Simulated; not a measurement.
Level of theory: DFT PBE, scalar-relativistic, plane waves, PAW. Settings: cutoff 420 eV, Γ-centred meshes spaced at most about 0.3 Å⁻¹, and about 0.25 Å⁻¹ or finer for metals (2π included), Gaussian smearing. No spin polarisation.

Each guess is relaxed in cell and atoms at zero pressure, on a coarse mesh first where it starts far from rest and then on a converged one. The steps can't lower the symmetry of the start, but it can rise. Energies are static (0 K, no zero-point motion).

Two unrelaxed guesses for LuSc3F:

Guess 1.

```
Lu Sc F
1.0
     4.84167    0.00000    0.00000
    -2.42083    4.19301    0.00000
     0.00000    0.00000    4.81740
Lu Sc F
1 3 1
Direct
  0.00000 0.00000 0.43605
  0.50000 0.00000 0.73630
  0.00000 0.50000 0.73630
  0.50000 0.50000 0.73630
  0.00000 0.00000 0.88334
```

Guess 2.

```
Lu Sc F
1.0
     4.48634    0.00000    0.00000
     0.00000    4.48634    0.00000
     0.00000    0.00000    4.48634
Lu Sc F
1 3 1
Cartesian
  0.0000 0.0000 0.0000
  0.0000 2.2432 2.2432
  2.2432 0.0000 2.2432
  2.2432 2.2432 0.0000
  2.2432 2.2432 2.2432
```

Question: Which guess leads to the lower structure, and by how much?

Answer: Guess 2 ends lower, by 0.61 eV/atom. Guess 1: P6mm at 19.6 Å³/atom → P6mm at 28.9 Å³/atom; Guess 2: Pm-3m at 18.1 Å³/atom → Pm-3m (antiperovskite type) at 21.0 Å³/atom. Counting Lu or Sc atoms around F (for each partner element, those within 1.25 times its shortest distance or 1.15 times the sum of covalent radii, where it is the nearest in units of that sum or under 1.3), the end of guess 1 has F 2 and the end of guess 2 has F 6. End of guess 1. Conventional cell: a = 6.376 Å, c = 4.103 Å. Lu has 2 F at 2.04–2.06 Å, 6 Sc at 3.37 Å and 2 Lu at 4.10 Å; Sc is surrounded by 4 Sc at 3.19 Å, 2 F at 3.33 Å and 2 Lu at 3.37 Å; F has 2 Lu at 2.04–2.06 Å and 6 Sc at 3.33 Å. End of guess 2. Conventional cell: a = 4.714 Å. Lu is surrounded by 12 Sc at 3.33 Å; Sc is surrounded by 2 F at 2.36 Å, 4 Lu at 3.33 Å and 8 Sc at 3.33 Å; F has 6 Sc at 2.36 Å.

Ends held by symmetry can be saddle points. A magnetic state wasn't ruled out in cells without spin, among them Pm-3m, P6mm.
